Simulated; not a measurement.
Elements on the sites of an ideal bcc lattice, at a guessed lattice constant:

```xyz
12
Lattice="-3.1548 -3.1548 3.1548 -3.1548 3.1548 -3.1548 1.5774 -4.7323 -4.7323" Properties=species:S:1:pos:R:3 pbc="T T T"
Ti   -1.5774   -1.5774   -4.7323
Ti   -1.5774   -4.7323   -1.5774
Ti    0.0000   -3.1549   -3.1549
Ti   -3.1548    0.0000   -3.1548
Ti   -1.5774    1.5774   -1.5774
Ti   -1.5774   -1.5774    1.5774
Rh   -3.1549   -3.1549   -3.1549
Rh   -4.7322   -1.5774   -1.5774
Rh   -3.1548   -3.1548    0.0000
Rh   -1.5774   -1.5774   -1.5774
Rh   -3.1548    0.0000    0.0000
Rh    0.0000    0.0000    0.0000
```

Cell and atoms were relaxed without symmetry on coarser meshes and computed once more. The calculation used an electronic-structure code, DFT PBE, scalar-relativistic, plane waves, PAW.

Cutoff 420 eV; k points 7×7×5 on the computed 12-atom cell (Γ-centred); Gaussian smearing, width 0.10 eV; no spin polarisation.

The relaxation ran on 3×3×2 (shifted) and then 4×4×3 k points with a smearing of 0.1 eV, from sites shaken by 0.02 Å.

What does the relaxation give?

A volume of 15.26 Å³/atom and no gap on the mesh. It lies 0.62 eV/atom below the elements' standard states (static lattices, no corrections for gases). The atoms leave their sites by 0.47 Å (root mean square) and 0.64 Å at most, and the cell stretches by up to 22.4 % at fixed volume, so the lattice hasn't survived.

```yaml
crystal:
  lattice:
    - [-3.86044, -2.44938, 2.75817]
    - [-3.77797, 2.49299, -2.63624]
    - [2.03642, -4.49041, -4.84515]
  atoms:
    - { symbol: Ti, position: [0.08498, 0.68561, 0.64750] }
    - { symbol: Ti, position: [0.73153, 0.15813, 0.64369] }
    - { symbol: Ti, position: [0.23994, 0.18969, 0.66155] }
    - { symbol: Ti, position: [0.40908, 0.76297, 0.33682] }
    - { symbol: Ti, position: [0.92180, 0.49730, 0.03508] }
    - { symbol: Ti, position: [0.56337, 0.01079, 0.02506] }
    - { symbol: Rh, position: [0.59239, 0.66079, 0.69290] }
    - { symbol: Rh, position: [0.92625, 0.90253, 0.32657] }
    - { symbol: Rh, position: [0.79378, 0.40193, 0.35161] }
    - { symbol: Rh, position: [0.31049, 0.25680, 0.32296] }
    - { symbol: Rh, position: [0.39803, 0.50058, 0.99432] }
    - { symbol: Rh, position: [0.03276, 0.97377, 0.96294] }
```

Cost: 2 runs of about 21 core-minutes in all (earlier runs that led there not counted), on Intel Xeon Processor @ 2.70GHz (shared hosts).